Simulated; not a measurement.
**LiBr (P6_3/mmc) at 2 levels of theory**

One geometry, relaxed with PBE; plane waves with PAW potentials, scalar-relativistic. No spin polarisation. Gaps are the least over mesh and band path; pressure is positive in compression.

Space group P6_3/mmc (No. 194). a = 3.864 Å, b = 3.864 Å, c = 6.455 Å, α = 90.00°, β = 90.00°, γ = 120.00°
```
atom  site  symmetry       x       y       z
  Li    2a      -3m.  0.0000  0.0000  0.0000
  Br    2c      -6m2  0.3333  0.6667  0.2500
```

```json
{"level": "PBE", "cutoff (eV)": "420", "k mesh": "6×6×4", "gap (eV)": "4.88", "pressure (GPa)": "0.0"}
```

**Question.** What comes out on the same cell with LDA?

**Answer.**
```json
{"level": "LDA", "cutoff (eV)": "420", "k mesh": "6×6×4", "gap (eV)": "4.59", "pressure (GPa)": "-2.9"}
```

Another cell of LiBr relaxed alike, in Pbcn, lies 21 meV/atom lower, so this cell isn't the stable form at this level.

It was reached by relaxing an invented guess, and it needn't be the stable form of this composition.

Time and hardware: 4 of the runs behind this (inputs of 4 to 16 atoms) took 4.8 s to 9.5 min of wall time each, on one thread of Arm Neoverse V1. The hosts were shared, and the program was a development build.
